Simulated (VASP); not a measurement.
NbTe2, 3 atoms in the cell. The cell holds a slab with vacuum, 3 atoms: a = 3.450 Å, b = 3.450 Å, c = 32.000 Å, α = 90.00°, β = 90.00°, γ = 120.00°. The cell was built by a generator and needn't be a form met in nature. The cell isn't the ideal one: biaxial strain -0.040, atoms relaxed.

```yaml
Program: VASP 6.6.1
Task: single point
Functional: PBE
Dispersion: D3(BJ)
Potentials_or_basis: VASP PAW PBE potentials, release 64 (Nb_sv, Te)
Cutoff: 520 eV
k_mesh: 15 × 15 × 1
Occupations: gaussian, width 0.1 eV
Spin: no spin polarisation
Dipole_correction: yes
Further_INCAR_settings: ALGO = Fast; EDIFF = 1e-06; NBANDS = 20
```

Potentials or basis: VASP PAW PBE potentials, release 64 (Nb_sv, Te).

The run is started by

```sh
$ cat potpaw_PBE.64/Nb_sv/POTCAR potpaw_PBE.64/Te/POTCAR > POTCAR
$ mpirun -np 1 vasp_std > vasp.out
```

Hardware: 1 thread of Intel(R) Xeon(R) Platinum 8488C (Sapphire Rapids), with other jobs on the host.

Q: How long does it take, and how much memory?

A: It took 4.6 min on 1 thread of Intel(R) Xeon(R) Platinum 8488C (Sapphire Rapids), with other jobs on the host, peak memory 0.56 GiB. Counts: scf iterations 22, k points 27.
